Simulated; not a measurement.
Level of theory: DFT PBE, scalar-relativistic, plane waves, PAW. Settings: cutoff 420 eV, Γ-centred meshes spaced at most about 0.3 Å⁻¹, and about 0.25 Å⁻¹ or finer for metals (2π included), Gaussian smearing. No spin polarisation.

Each guess is relaxed in cell and atoms at zero pressure, on a coarse mesh first where it starts far from rest and then on a converged one. The steps can't lower the symmetry of the start, but it can rise. Energies are static (0 K, no zero-point motion).

Two unrelaxed guesses for Ga2P:

A.

Space group P6_3/mmc (No. 194). a = 4.530 Å, b = 4.530 Å, c = 5.524 Å, α = 90.00°, β = 90.00°, γ = 120.00°
```
atom  site  symmetry       x       y       z
  Ga    2a      -3m. 0.0000  0.0000  0.5000
  Ga    2d      -6m2  0.6667  0.3333  0.2500
   P    2c      -6m2  0.6667  0.3333  0.7500
```

B.

Space group P4/nmm:1 (No. 129). a = 4.067 Å, b = 4.067 Å, c = 6.840 Å, α = 90.00°, β = 90.00°, γ = 90.00°
```
atom  site  symmetry       x       y       z
  Ga    2a      -4m2  0.5000  0.5000  0.0000
  Ga    2c       4mm  0.5000  0.0000  0.3037
   P    2c       4mm  0.5000  0.0000  0.7123
```

Question: Which guess leads to the lower structure, and by how much?

Answer: B ends lower, by 66 meV/atom. A: P6_3/mmc at 16.4 Å³/atom → P6_3/mmc (Ni2In type) at 17.6 Å³/atom; B: P4/nmm at 18.9 Å³/atom → P4/nmm at 18.1 Å³/atom. Counting P atoms around Ga (those within 1.25 times the shortest such distance or 1.15 times the sum of covalent radii; the shortest distance is added where it is long for a bond; a slash parts the counts of unlike sites), the end of A has Ga 5 from 2.7 Å/6 from 3.0 Å and the end of B has Ga 4 from 3.1 Å/5. End of A. Conventional cell: a = 4.682 Å, c = 5.555 Å. Ga on a site of symmetry -3m has 2 Ga at 2.78 Å, 6 Ga at 3.04 Å and 6 P at 3.04 Å; around Ga on a site of symmetry -6m2 lie 5 P at 2.70–2.78 Å and 6 Ga at 3.04 Å; around P lie 5 Ga at 2.70–2.78 Å and 6 Ga at 3.04 Å. End of B. Conventional cell: a = 3.715 Å, c = 7.868 Å. Ga on a site of symmetry -4m2 has 4 Ga at 2.63 Å and 4 P at 3.11 Å; around Ga on a site of symmetry 4mm lie 5 P at 2.52–2.65 Å; around P lie 5 Ga at 2.52–2.65 Å and 4 Ga at 3.11 Å.

Ends held by symmetry can be saddle points. Neither end is the lowest form computed: that has space group P-4m2 (No. 115) and lies 6 meV/atom below the better end. Even the lowest of the cells shown lies +0.05 eV/atom against the elements. Some candidate types were left out of the draw beforehand, so a known form may be missing.
